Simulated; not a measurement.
A one-shot G0W0 calculation of an ordered 4-atom cell of InGaN2 on the wurtzite lattice (P3m1) with a PAW code, at the level G0W0@PBE0 with 295 empty bands, a screening cutoff of 180 eV and a 6×6×4 mesh. The geometry is the r2SCAN minimum.

```yaml
crystal:
  lattice:
    - [3.3593858867, 0.0, 0.0]
    - [-1.6796929434, 2.909313519, 0.0]
    - [0.0, 0.0, 5.5048038493]
  atoms:
    - { symbol: Ga, position: [0.3333333333, 0.6666666667, 0.0024208226] }
    - { symbol: In, position: [0.6666666667, 0.3333333333, 0.5002698727] }
    - { symbol: "N", position: [0.3333333333, 0.6666666667, 0.351695419] }
    - { symbol: "N", position: [0.6666666667, 0.3333333333, 0.8956138857] }
kpoints:
  mp_grid: { grid: [6, 6, 4] }
hamiltonian:
  xc: pbe0
scf:
  occupations: { method: fixed }
gw:
  n_empty_bands: 295
  ecut_chi: 180
  qp_bands: [v2, c2]
  qp_kpoints: band_edges
  screening: { model: contour_deformation }
```

The output follows, shortened, with numbered blanks.
```
Functional definition: PBE0
Crystal: 4 atoms, lattice volume = 53.801 Å³
Basis set: ecut = 420 eV, 1099 PW (Γ)
Bands: 22, of which v1, the nominal top of the filled ones, is band 18 counted from 1 (17 counted from 0)
Symmetry: 6 space group operations
Space group: P3m1 (ITA 156)
k-points: 24 of 144 (time reversal used)
Exchange kernel: α = 0.2500, full range, Wigner–Seitz truncation, v(0) = 13448.1999 eV·Å³, q-mesh 6×6×4
hybrid outer 1: dexx = +2.424e-2 eV, tail = 8.64e-5 eV
hybrid outer 2: dexx = +2.268e-6 eV, tail = 9.92e-8 eV, Δε = 3.28e-3 eV
hybrid SCF converged: 2 outer / 9 inner (+5 warm-up)
Free energy (F): -10152.970900 eV
Fermi energy:    8.607845 eV
--- G₀W₀: contour deformation, 7 samples at zero and on the imaginary axis and 3 off it, 144 q-points, 295 empty bands' worth ---
    ik  band        ε_KS         Σx   Σc(E_QP)       V_xc       Z   E_QP_lin       E_QP  E_QP is
     0    17      8.6078   -22.9394     2.4429   -20.6512  0.7904     8.7623     8.7626  root
     0    18  [1]
     0    19     10.6690   -10.8837    -3.3415   -14.1641  0.8275    10.6080    10.6079  root
     0    20     13.9501    -9.3908    -4.2114   -13.4889  0.8292    13.8370    13.8368  root
     1    17      8.4735   -22.8374     2.4877   -20.5022  0.7900     8.6258     8.6261  root
     1    18      8.4735   -22.8374     2.4877   -20.5022  0.7900     8.6258     8.6261  root
     1    19     12.0082   -11.7134    -3.3134   -14.9913  0.8177    11.9727    11.9727  root
     1    20     13.9476    -9.5355    -4.1888   -13.6206  0.8255    13.8440    13.8439  root
     2    17      8.2993   -22.6932     2.5511   -20.2924  0.7894     8.4494     8.4497  root
     2    18      8.2993   -22.6932     2.5511   -20.2924  0.7894     8.4494     8.4497  root
     2    19     13.1371   -10.4139    -3.8709   -14.2394  0.8170    13.0916    13.0916  root
     2    20     13.7930   -10.5789    -3.9978   -14.4975  0.8156    13.7138    13.7138  root
     3    17      8.1509   -22.4764     2.4018   -20.2050  0.7901     8.2811     8.2813  root
     3    18      8.3659   -22.7738     2.4955   -20.4242  0.7897     8.5116     8.5119  root
     3    19     12.3368   -11.5448    -3.3865   -14.8936  0.8167    12.2991    12.2990  root
     3    20     15.1675    -9.6687    -4.3961   -13.9864  0.8193    15.0891    15.0891  root
     4    17      7.8867   -22.2568     2.4970   -19.8812  0.7893     8.0079     8.0082  root
     4    18      8.1798   -22.6075     2.5441   -20.2042  0.7892     8.3204     8.3207  root
     4    19  [2]
     4    20     15.0788    -9.7939    -4.3866   -14.1112  0.8160    15.0096    15.0095  root
     5    17      7.2516   -21.6514     2.6414   -19.1116  0.7872     7.3531     7.3532  root
     5    18      7.9489   -22.4211     2.6129   -19.9418  0.7885     8.0823     8.0826  root
     5    19     13.8812   -10.4742    -3.9837   -14.4006  0.8085    13.8239    13.8239  root
     5    20  [3]
     6    17      7.7565   -22.1365     2.5158   -19.7358  0.7890     7.8714     7.8716  root
     6    18      8.1961   -22.6421     2.5374   -20.2443  0.7893     8.3355     8.3358  root
     6    19     12.8793   -11.0525    -3.6048   -14.6094  0.8151    12.8315    12.8314  root
     6    20     15.1346    -9.8349    -4.3752   -14.1404  0.8148    15.0650    15.0649  root
     7    17      7.2309   -21.5694     2.5461   -19.1208  0.7877     7.3283     7.3284  root
     7    18      7.8619   -22.3686     2.5948   -19.9015  0.7882     7.9895     7.9897  root
     7    19     13.9975    -9.9915    -4.0206   -13.9354  0.8158    13.9208    13.9207  root
     7    20     15.6506    -8.4672    -4.3682   -12.6732  0.8279    15.4887    15.4883  root
     8    17      7.3697   -21.8254     2.5823   -19.3520  0.7871     7.4784     7.4786  root
     8    18      7.6123   -22.1397     2.6458   -19.6127  0.7874     7.7310     7.7312  root
     8    19     14.1058    -9.1160    -4.0874   -13.0721  0.8224    13.9747    13.9745  root
     8    20     15.4440    -8.8200    -4.2891   -12.9702  0.8201    15.3053    15.3050  root
  […]
```

The points are ik 0 = (0, 0, 0) (Γ), ik 1 = (0, 0, 1/4), ik 2 = (0, 0, -1/2), ik 3 = (0, 1/6, 0), ik 4 = (0, 1/6, 1/4), ik 5 = (0, 1/6, -1/2), ik 6 = (0, 1/6, -1/4), ik 7 = (0, 1/3, 0), ik 8 = (0, 1/3, 1/4), ik 9 = (0, 1/3, -1/2), ik 10 = (0, 1/3, -1/4), ik 11 = (0, -1/2, 0); band 18 is the last filled one.

Question: What stood in the gaps? They hold quasiparticle rows.

Answer:
```
[1]
     0    18      8.6078   -22.9394     2.4429   -20.6512  0.7904     8.7623     8.7626  root
[2]
     4    19     13.0743   -11.3250    -3.6189   -14.9044  0.8124    13.0347    13.0347  root
[3]
     5    20     14.7618   -10.4645    -4.2019   -14.6151  0.8112    14.7106    14.7105  root
```
The trailing digits, and the zero of the energies, depend on the potentials and thresholds.

Over the mesh points the PBE0 gap of 2.06 eV becomes a quasiparticle gap of 1.85 eV (direct at Γ), a change of -0.21 eV. Renormalisation factors Z lie between 0.78 and 0.84. No extrapolation in bands, cutoff or mesh was made for G0W0.

Wall time 45 s on 1 × NVIDIA H100 80GB HBM3 with 2 threads of AMD EPYC 7R13 Processor (Zen 3), with other jobs on the host, load about 1.3 per core; peak host memory 2.3 GiB.

The calculation is spin-unpolarised, and the structure need not be a phase that has been made.

The runs are scalar-relativistic, without spin-orbit coupling.

The program warns that the k mesh is coarse for exact exchange in some of these runs, so their gaps aren't converged.

With a shallow d shell on the cation, G0W0 converges slowly in bands and cutoff, so these values are in doubt.
